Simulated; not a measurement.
# RaBr2 (CdCl2 type): response to moved atoms and strain

How does RaBr2 (CdCl2 type) push back when it is distorted? Each run changes the relaxed cell in one way. The cell was built by placing the elements on the sites of a structure type; the runs don't test whether it is the stable form.

Method: DFT PBEsol, scalar-relativistic, plane waves, PAW.

4 further runs of the same task are left out: 1 that didn't finish, 3 set aside as unsound or not needed.

## (1) The structure to begin with

It takes space group R-3m (No. 166, trigonal). The conventional cell has a = 5.055 Å, b = 5.055 Å, c = 24.393 Å, α = 90.00°, β = 90.00°, γ = 120.00°. Around Ra (site symmetry -3m) lie 6 Br at 3.28 Å. Br (site symmetry 3m) has 3 Ra at 3.28 Å as nearest neighbours.

Coordinates:

```cif
data_structure
_symmetry_space_group_name_H-M 'P 1'
_symmetry_Int_Tables_number 1
_cell_length_a 8.6387
_cell_length_b 8.6387
_cell_length_c 8.6387
_cell_angle_alpha 34.023
_cell_angle_beta 34.023
_cell_angle_gamma 34.023
_cell_volume 179.91
loop_
_atom_site_label
_atom_site_type_symbol
_atom_site_fract_x
_atom_site_fract_y
_atom_site_fract_z
_atom_site_occupancy
Ra1 Ra 0.00000 0.00000 0.00000 1
Br1 Br 0.27191 0.27191 0.27191 1
Br2 Br 0.72809 0.72809 0.72809 1
```

This cell comes from an earlier session at PBEsol: 59.970 Å³/atom at -0.01 GPa, on a 6×6×6 mesh.

The changes: atom 3 (Br) moved 0.02 Å along y; strain e4 = +0.02, atoms carried along.

## (2) Atom 3 (Br) moved 0.02 Å along y

Contents of input.yaml:

```yaml
crystal:
  lattice:
    - [2.5273526081, 1.4591677086, 8.1308563271]
    - [-2.5273526081, 1.4591677086, 8.1308563271]
    - [0.0, -2.9183354172, 8.1308563271]
  atoms:
    - { symbol: Ra, position: [0.0, 0.0, 0.0] }
    - { symbol: Br, position: [0.2719132983, 0.2719132983, 0.2719132983] }
    - { symbol: Br, position: [0.730371109, 0.730371109, 0.7235178871] }
basis:
  ecutwfc: 600
  ecutrho_ratio: 5
kpoints:
  mp_grid: { grid: [6, 6, 6] }
hamiltonian:
  xc: pbesol
scf:
  occupations: { method: gaussian, width: 0.05 }
output:
  forces: true
  stress: true
  eigenvalues: true
```

The program printed, shortened:

```text
Warning: RAYON_NUM_THREADS=4 ignored (pool sized by the plan → 4); use --threads N
[...]
Pseudopotentials: kind: paw
Pseudopotential: Ra, paw, valence charge 20, recommended cutoff 540 eV (normal), Ra.paw
Pseudopotential: Br, paw, valence charge 7, recommended cutoff 420 eV (normal), Br.paw
Functional definition: PBEsol
[...]
Crystal: 3 atoms, lattice volume = 179.911 Å³
Basis set: ecut = 600 eV, 5991 PW (Γ), FFT grids on a1−a3, a2−a3, a3, exchange–correlation on 96×96×160 points (8 copies of the dense FFT grid, shifted against one another)
Bands: 21, of which v1, the nominal top of the filled ones, is band 17 counted from 1 (16 counted from 0)
Symmetry: 2 space group operations
Space group: Cm (ITA 8), of the structure as read, at distance tolerance 5.6e-5 Å
k-points: 68 of 216 (time reversal used)
[...]
SCF iter   1: F=—  HF=-20667.367734 eV  |F-HF|=—  |Δ(HF+E_count)|=         —  Δρ=3.67e-2  dr2=7.84e0  ethr=3.10e-3  ⟨swp⟩=13.0  Hψ=11416  notcnv=0
[...]
SCF iter   8: F=-20664.517590 eV  HF=-20664.517590 eV  |F-HF|=6.44e-8  |Δ(HF+E_count)|=   6.79e-7  Δρ=3.63e-6  dr2=5.86e-8  ethr=2.94e-10  ⟨swp⟩=11.7  Hψ=10893  notcnv=0
[...]
SCF converged after 8 iterations
Free energy (F): -20664.517590 eV
[...]
E sigma→0 (E₀):  -20664.517590 eV
Fermi energy:    2.157447 eV
[...]
--- Forces (eV/Å), atoms counted from 1 ---
  atom   1  Ra     0.00000000     0.03209128    -0.00083754
  atom   2  Br     0.00000000     0.00894688    -0.00415357
  atom   3  Br     0.00000000    -0.04098560     0.00499666
[...]
--- Stress (GPa, compression-positive) ---
       -0.037695       0.000000       0.000000
        0.000000       0.050792      -0.066433
        0.000000      -0.066433      -0.042707
  P = ⅓ Tr σ = -0.0099 GPa (-0.099 kbar)
--- Band table (eV; the first three rows and the last of 68) ---
  k-point 0: bands = ["-61.2729", "-61.2642", "-61.2634", "-61.2421", "-61.2419", "-27.3258", "-12.5026", "-12.4955", "-9.0471", "-9.0433", "-8.8829", "-1.1656", "-1.1202", "-1.1155", "-0.2269", "-0.2246", "-0.1808", "4.4232", "5.9057", "5.9223", "6.8990"]
[...]
```

Run time: 22 s. Hardware: 4 threads of an x86-64 CPU, shared host; peak memory 1 GiB.

Read off: volume 59.970 Å³/atom, pressure -0.01 GPa, gap on the mesh 4.53 eV.

Forces on the atoms, as numbers:

```
atom  x (eV/Å)  y (eV/Å)  z (eV/Å)
 Ra1     0.000     0.032    -0.001
 Br2     0.000     0.009    -0.004
 Br3     0.000    -0.041     0.005
```

## (3) Strain e4 = +0.02, atoms carried along

Contents of input.yaml:

```yaml
crystal:
  lattice:
    - [2.5273526081, 1.5404762719, 8.1454480042]
    - [-2.5273526081, 1.5404762719, 8.1454480042]
    - [0.0, -2.837026854, 8.1016729729]
  atoms:
    - { symbol: Ra, position: [0.0, 0.0, 0.0] }
    - { symbol: Br, position: [0.2719132983, 0.2719132983, 0.2719132983] }
    - { symbol: Br, position: [0.7280867017, 0.7280867017, 0.7280867017] }
basis:
  ecutwfc: 600
  ecutrho_ratio: 5
kpoints:
  mp_grid: { grid: [6, 6, 6] }
hamiltonian:
  xc: pbesol
scf:
  occupations: { method: gaussian, width: 0.05 }
output:
  forces: true
  stress: true
  eigenvalues: true
```

The program printed, shortened:

```text
Warning: RAYON_NUM_THREADS=4 ignored (pool sized by the plan → 4); use --threads N
[...]
Pseudopotentials: kind: paw
Pseudopotential: Ra, paw, valence charge 20, recommended cutoff 540 eV (normal), Ra.paw
Pseudopotential: Br, paw, valence charge 7, recommended cutoff 420 eV (normal), Br.paw
Functional definition: PBEsol
[...]
Crystal: 3 atoms, lattice volume = 179.893 Å³
Basis set: ecut = 600 eV, 5997 PW (Γ), FFT grids on a1−a2, a1−a3, a3, exchange–correlation on 96×96×160 points (8 copies of the dense FFT grid, shifted against one another)
Bands: 21, of which v1, the nominal top of the filled ones, is band 17 counted from 1 (16 counted from 0)
Symmetry: 4 space group operations
Space group: C2/m (ITA 12), of the structure as read, at distance tolerance 5.6e-5 Å
k-points: 68 of 216
[...]
SCF iter   1: F=—  HF=-20667.365701 eV  |F-HF|=—  |Δ(HF+E_count)|=         —  Δρ=3.67e-2  dr2=7.84e0  ethr=3.10e-3  ⟨swp⟩=13.1  Hψ=11422  notcnv=0
[...]
SCF iter   8: F=-20664.515750 eV  HF=-20664.515750 eV  |F-HF|=5.63e-8  |Δ(HF+E_count)|=   6.81e-7  Δρ=3.57e-6  dr2=5.65e-8  ethr=2.94e-10  ⟨swp⟩=11.6  Hψ=10973  notcnv=0
[...]
SCF converged after 8 iterations
Free energy (F): -20664.515750 eV
[...]
E sigma→0 (E₀):  -20664.515750 eV
Fermi energy:    2.159067 eV
[...]
--- Forces (eV/Å), atoms counted from 1 ---
  atom   1  Ra     0.00000000     0.00000000     0.00000000
  atom   2  Br     0.00000000     0.07529017    -0.00608521
  atom   3  Br     0.00000000    -0.07529017     0.00608521
[...]
--- Stress (GPa, compression-positive) ---
       -0.120089      -0.000000       0.000000
       -0.000000       0.148549      -0.201053
        0.000000      -0.201053      -0.040549
  P = ⅓ Tr σ = -0.0040 GPa (-0.040 kbar)
--- Band table (eV; the first three rows and the last of 68) ---
  k-point 0: bands = ["-61.2718", "-61.2638", "-61.2614", "-61.2410", "-61.2404", "-27.3248", "-12.5022", "-12.4949", "-9.0502", "-9.0388", "-8.8816", "-1.1683", "-1.1216", "-1.1102", "-0.2282", "-0.2269", "-0.1733", "4.4231", "5.8892", "5.9407", "6.9000"]
[...]
```

Wall time 18 s (4 threads of an x86-64 CPU, shared host); peak memory 1.1 GiB.

This gives: volume 59.964 Å³/atom, pressure 0.00 GPa, gap on the mesh 4.53 eV.

Forces on the atoms, as numbers:

```csv
atom,x (eV/Å),y (eV/Å),z (eV/Å)
Br2,0.000,0.075,-0.006
Br3,0.000,-0.075,0.006
```

## (4) Results

| change | change of free energy (meV/atom) | largest force (eV/Å) | largest change of stress (GPa) |
| --- | --- | --- | --- |
| atom 3 (Br) moved 0.02 Å along y | 0.14 | 0.041 | 0.07 |
| strain e4 = +0.02, atoms carried along | 0.75 | 0.076 | 0.20 |

Moving atom 3 by 0.02 Å meets a restoring force of 0.041 eV/Å along the move, a force constant of about 2.0 eV/Å². The strain e4 = +0.02 changes that stress component by -0.20 GPa (compression positive), a ratio of 10 GPa; that is a secant over a finite strain with the atoms carried along, not the elastic constant. No change lowers the energy by more than 0.5 meV/atom; other distortions weren't tried. Spin–orbit coupling is left out, though the cell holds Ra; in elements this heavy it can shift levels and gaps by tenths of an eV. No dispersion term is included, so distances between weakly bound layers or units are the least certain numbers.

These are semilocal Kohn-Sham gaps, which aren't the measured quantity. Such gaps usually fall short of the measured ones.
